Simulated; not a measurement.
Stability checks on a candidate for Mg2ZnS3

It was reached by relaxing an invented guess, and it needn't be the stable form of this composition.

All numbers below come from DFT PBE, scalar-relativistic, plane waves, PAW. The final run on the 6-atom cell used 420 eV, a Γ-centred 10×10×10 mesh, 0.02 eV smearing and no spin polarisation.

```xyz
6
Lattice="-1.8353 1.8353 7.7878 1.8353 -1.8353 7.7878 1.8353 1.8353 -7.7878" Properties=species:S:1:pos:R:3 pbc="T T T"
Mg    0.0000    0.0000   10.3630
Mg    0.0000    0.0000    5.2126
Zn    0.0000    0.0000    0.0000
S     0.0000    0.0000    2.5665
S     0.0000    0.0000   13.0091
S     0.0000    0.0000    7.7878
```

The zero of energy is the elements' standard structures at the same level; no fitted shifts are applied.

**Question.** These tests were run: energy against the elements; elastic tensor. What do they show?

**Answer.**

| test | result |
| --- | --- |
| energy against the elements | −1.123 eV/atom |
| elastic tensor | least eigenvalue 45 GPa |

It fails none of these tests. Other phases of the system weren't compared here, so this isn't yet thermodynamic stability. Phonons away from Γ weren't computed.

The reference form of S is held partly by dispersion forces, which this level lacks. The run for the elastic tensor used a 10×10×10 k mesh.

Wall times with 6 atoms in the input, where recorded: PBE single point, 6.9 s; PBE cell relaxation (2 runs), 33 to 39 s each; PBE elastic-constant run, 21 min. They ran on one thread of Arm Neoverse V1. The times give a sense of scale, and aren't a controlled comparison. The hosts were shared, so the times are rough. The program was a development build.
